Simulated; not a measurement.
## What a trial cell of SiBi₂ relaxes into

All numbers below come from DFT PBE, scalar-relativistic, plane waves, PAW. Cutoff 420 eV, Γ-centred k mesh, Gaussian smearing, no spin polarisation in the final step.

SiBi₂ was placed on the sites of a reported Hg2Rh cell (P4/mmm, No. 123), with Si in place of Rh, Bi in place of Hg, at a guessed volume.

```
Si Bi
1.0
     4.84852    0.00000    0.00000
     0.00000    4.84852    0.00000
     0.00000    0.00000    3.19400
Si Bi
1 2
Direct
  0.00000 0.00000 0.00000
  0.00000 0.50000 0.50000
  0.50000 0.00000 0.50000
```

Cell and atoms relax at zero pressure; the relaxation can't lower the symmetry of the start. After a coarse first stage the cell is made exact in the group found at 0.06 Å.

Energies over the elements count from the elements' standard structures at the same level, with no empirical corrections.

Task: What does it relax into?

Result: It keeps P4/mmm (No. 123). Conventional cell: a = 4.780 Å, c = 3.895 Å. Si has 8 Bi at 3.08 Å; Bi has 4 Si at 3.08 Å, 4 Bi at 3.38 Å and 2 Bi at 3.89 Å.

```
Si Bi
1.0
     4.77989    0.00000    0.00000
     0.00000    4.77989    0.00000
     0.00000    0.00000    3.89478
Si Bi
1 2
Direct
  0.00000 0.00000 0.00000
  0.00000 0.50000 0.50000
  0.50000 0.00000 0.50000
```

Task: What are its volume, energy, density and gap?

Result: The volume per atom is 29.66 Å³ and the density is 8.32 g/cm³. The energy over the elements is 0.40 eV/atom and the gap on the 10×10×12 mesh is 0 eV (a metal).

The final run used a 10×10×12 mesh on its 3-atom cell and 0.10 eV smearing. For metals, differences of a few meV/atom aren't resolved. Spin–orbit coupling is left out. A structure relaxed within its symmetry needn't be a true minimum. The steps took about 2.7 core-minutes in all.